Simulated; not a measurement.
# Relaxing an invented BeS2 structure

Method: DFT PBE, scalar-relativistic, plane waves, PAW. Cutoff 420 eV, Gaussian smearing, Γ-centred meshes. Cell and atoms relax first on a coarse mesh, the cell is then made exact in the group found at 0.06 to 0.08 Å, and last on a converged mesh; the steps can't lower the symmetry of their start. No spin polarisation.

This trial cell of BeS2 was written down by chemical analogy (Pa-3, No. 205). Its size is a guess.

```yaml
crystal:
  lattice:
    - [5.92000, 0.00000, 0.00000]
    - [0.00000, 5.92000, 0.00000]
    - [0.00000, 0.00000, 5.92000]
  atoms:
    - { symbol: Be, position: [0.00000, 0.50000, 0.50000] }
    - { symbol: Be, position: [0.00000, 0.00000, 0.00000] }
    - { symbol: Be, position: [0.50000, 0.50000, 0.00000] }
    - { symbol: Be, position: [0.50000, 0.00000, 0.50000] }
    - { symbol: S, position: [0.89850, 0.10150, 0.60150] }
    - { symbol: S, position: [0.10150, 0.89850, 0.39850] }
    - { symbol: S, position: [0.60150, 0.60150, 0.60150] }
    - { symbol: S, position: [0.39850, 0.39850, 0.39850] }
    - { symbol: S, position: [0.60150, 0.89850, 0.10150] }
    - { symbol: S, position: [0.39850, 0.10150, 0.89850] }
    - { symbol: S, position: [0.10150, 0.60150, 0.89850] }
    - { symbol: S, position: [0.89850, 0.39850, 0.10150] }
```

Energies over the elements count from the elements' standard structures at the same level, with no fitted energy shifts.

Question: Which structure results?

Answer: The symmetry stays Pa-3 (No. 205). The end has the pyrite type. The volume per atom shrinks by 17.9 %, from 17.3 to 14.2 Å³. The shortest distance stays 2.08 Å (S–S). Conventional cell: a = 5.544 Å. Around Be lie 6 S at 2.33 Å; around S lie 1 S at 2.08 Å and 3 Be at 2.33 Å.

Space group Pa-3 (No. 205). a = 5.544 Å, b = 5.544 Å, c = 5.544 Å, α = 90.00°, β = 90.00°, γ = 90.00°
| atom | site | symmetry | x | y | z |
| --- | --- | --- | --- | --- | --- |
| Be | 4a | .-3. | 0.0000 | 0.5000 | 0.5000 |
| S | 8c | .3. | 0.8916 | 0.1084 | 0.6084 |

Question: Give its energy and gap.

Answer:

- Formation energy: −0.412 eV/atom
- Gap on the 6×6×6 mesh of the 12-atom cell: 1.48 eV

The last run used Gaussian smearing of 0.02 eV. Kohn–Sham gaps at this level usually fall short of measured ones. The reference form of S is held partly by dispersion forces, which this level lacks. Symmetry constrained the relaxation, so the result can be a saddle point. Another cell of the same search, in P-42_1m, lies 175 meV/atom lower, so this cell isn't the stable form at this level.

Timing: 3 of the runs behind this (PBE cell relaxation; inputs of 6 to 12 atoms) took 18 to 80 s of wall time each, on one thread of Intel Xeon at 2.7 GHz. Launch command: `dft run input.yaml --threads 1 --pin off --max-ram 2560MiB --backend cpu --events-out ev --progress --plain --runs-dir out`. The hosts were shared, and the program was a development build.
